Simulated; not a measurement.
Trial structure of BeTe, not yet relaxed:

```cif
data_structure
_symmetry_space_group_name_H-M 'Cm'
_symmetry_Int_Tables_number 8
_cell_length_a 6.8611
_cell_length_b 4.1029
_cell_length_c 3.8421
_cell_angle_alpha 90.000
_cell_angle_beta 123.029
_cell_angle_gamma 90.000
_cell_volume 90.68
loop_
_atom_site_label
_atom_site_type_symbol
_atom_site_symmetry_multiplicity
_atom_site_Wyckoff_symbol
_atom_site_fract_x
_atom_site_fract_y
_atom_site_fract_z
_atom_site_occupancy
Be1 Be 2 a 0.97373 0.00000 0.01421 1
Te1 Te 2 a 0.27627 0.00000 0.73579 1
```

The calculation used an electronic-structure code, DFT PBE, scalar-relativistic, plane waves, PAW. Cutoff 420 eV; k points 6×6×6 on the computed 2-atom cell (Γ-centred); Gaussian smearing, width 0.10 eV; no spin polarisation.

The zero of energy is the elements' standard structures at the same level; no fitted shifts are applied.

**Question.** What does a single point on this coarse mesh give?

**Answer.** The pressure is 1.4 GPa (the mean over three directions, positive in compression), the largest force is 1.17 eV/Å, and the energy is −0.18 eV/atom against the elements. The shortest distance is 2.37 Å.

**Question.** How much does it gain on relaxing, and where does it end?

**Answer.** Relaxing gains about 0.18 eV/atom in 8 ionic steps and ends at −0.361 eV/atom on the finer mesh. The symmetry goes from Cm (No. 8) to F-43m (No. 216). The end has the zinc blende type. The volume per atom stays near 22.7 Å³. The shortest distance goes from 2.37 Å (Be–Te) to 2.45 Å (Be–Te). Conventional cell: a = 5.663 Å. Be is surrounded by 4 Te at 2.45 Å; around Te lie 4 Be at 2.45 Å.

The last run used an 8×8×8 mesh for its 2-atom cell and Gaussian smearing of 0.02 eV. These runs have no spin–orbit coupling, which can matter for Te. The reference form of Te is held partly by dispersion forces, which this level lacks. The relaxation can't lower the symmetry of the start. A later test with randomly moved atoms came back to the same energy, though modes that don't fit the test's cell weren't probed.

Wall-clock times with 2 atoms in the input, where recorded: PBE single point, 3 s; PBE cell relaxation (2 runs), 5.2 to 19 s each. They ran on one thread of Arm Neoverse V2. Launch command: `dft run input.yaml --threads 1 --pin off --max-ram 2560MiB --backend cpu --events-out ev --progress --plain --runs-dir out`. The times give a sense of scale, and aren't a controlled comparison. The hosts were shared with other jobs. The program was a development build.
